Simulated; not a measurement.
## Guessed and relaxed cells of Sr2TeO

A trial structure of Sr2TeO was built thus: ordered mixture with vacancies on the anion sites of rutile (Amm2, No. 38) (occupants of the shared sites, in ratio, Te: 1, O: 1, vacant: 2). Lengths were set from tabulated atomic sizes, so they are only a guess.

POSCAR.start

```
Sr Te O
1.0
     4.60486    0.00000    0.00000
     0.00000    5.00943    5.00943
     0.00000   -5.00943    5.00943
Sr Te O
2 1 1
Direct
  0.00000 0.00000 0.00000
  0.50000 0.50000 0.50000
  0.00000 0.30500 0.30500
  0.00000 0.69500 0.69500
```

Level of theory: DFT PBE, scalar-relativistic, plane waves, PAW. Cutoff 420 eV, Gaussian smearing, Γ-centred meshes. Cell and atoms relax first on a coarse mesh and then on a finer one. In between, the cell is made exact in the group found at 0.06 Å. In metals the finer mesh still leaves noise of several meV/atom or more. The steps can't lower the symmetry of their start. No spin polarisation.

POSCAR.end

```
Sr Te O
1.0
     4.25178    0.00000    0.00000
     0.00000    3.41341    4.65914
     0.00000   -3.41341    4.65914
Sr Te O
2 1 1
Direct
  0.00000 0.92616 0.92616
  0.50000 0.58147 0.58147
  0.00000 0.29981 0.29981
  0.00000 0.69256 0.69256
```

The symmetry stays Amm2 (No. 38). The volume per atom shrinks by 41.5 %, from 57.8 to 33.8 Å³. The shortest distance goes from 3.02 Å (Sr–O and Sr–Te) to 2.18 Å (Sr–O). The energy falls by about 0.90 eV/atom (the start's value is from the coarse mesh).

```
Volume per atom                           : 33.81 Å³
Density                                   : 3.91 g/cm³
Energy over the elements                  : −1.57 eV/atom
Gap on the 12×8×8 mesh of the 4-atom cell : 0 eV (the bands overlap slightly)
```

Energies over the elements count from the elements' standard structures at the same level (O₂ as a molecule), with no fitted energy shifts. Whether it is stable depends on the other phases of the system, which aren't compared here.

The last run used Gaussian smearing of 0.10 eV. Spin–orbit coupling, which can matter for Te, is left out. The zero gap may come from the functional, which often closes small gaps. The reference form of Te is held partly by dispersion forces, which this level lacks. Symmetry constrained the relaxation, so the result can be a saddle point. In all, the 3 runs took 16 min on 1 thread of Arm Neoverse N1, with other jobs on the host.
